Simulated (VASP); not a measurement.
Input of a VASP 6.6.1 run:

The input POSCAR:

```
TlCl
1.0
    0.0000000000      3.1526722032      3.2163560531
    3.1526722032      0.0000000000      3.2163560531
    3.1526722032      3.1526722032      0.0000000000
Tl Cl
1 1
Direct
    0.0000000000      0.0000000000      0.0000000000
    0.5000000000      0.5000000000      0.5000000000
```

INCAR.step1

```
SYSTEM = TlCl
ALGO = Normal ; EDIFF = 1E-4
ENCUT = 520 ; GGA = PE
ISMEAR = 0 ; LASPH = .True.
LCHARG = .False. ; LREAL = .False.
LWAVE = .True. ; NBANDS = 17
NELM = 100 ; PREC = Accurate
SIGMA = 0.01
```

File INCAR.step2:

```
SYSTEM = TlCl
ALGO = Normal ; EDIFF = 1E-6
ENCUT = 520 ; ISIF = 2
ISMEAR = 0 ; ISTART = 1
LASPH = .True. ; LCHARG = .False.
LMIXTAU = .True. ; LREAL = .False.
LWAVE = .False. ; METAGGA = R2SCAN
NBANDS = 17 ; NELM = 100
PREC = Accurate ; SIGMA = 0.01
```

KPOINTS

```
k-points
0
Gamma
  8 8 8
  0 0 0
```

Potentials or basis: VASP PAW PBE potentials, release 64 (Tl_d, Cl).

The run is started by

```console
$ cat potpaw_PBE.64/Tl_d/POTCAR potpaw_PBE.64/Cl/POTCAR > POTCAR
$ cp INCAR.step1 INCAR
$ mpirun -np 1 vasp_std > vasp.out
$ cp INCAR.step2 INCAR
$ mpirun -np 1 vasp_std > vasp.out
```

(1) Estimate the pressure.

(2) What does it give for the band gap on the k mesh?

## Answers

(1) 1.0 GPa.

(2) 2.56 eV, direct.

Caveat: the PAW data sets were made with another functional, which shifts forces and pressure a little; spin-orbit coupling is left out, which as a rule narrows the gap of such compounds by several tenths of an eV.

Time and hardware: the r2SCAN single point behind this (2 atoms in its input) took 2.6 min of wall time on one MPI rank of Intel Xeon Platinum 8488C (Sapphire Rapids). The host was shared with other jobs, which can slow a run.
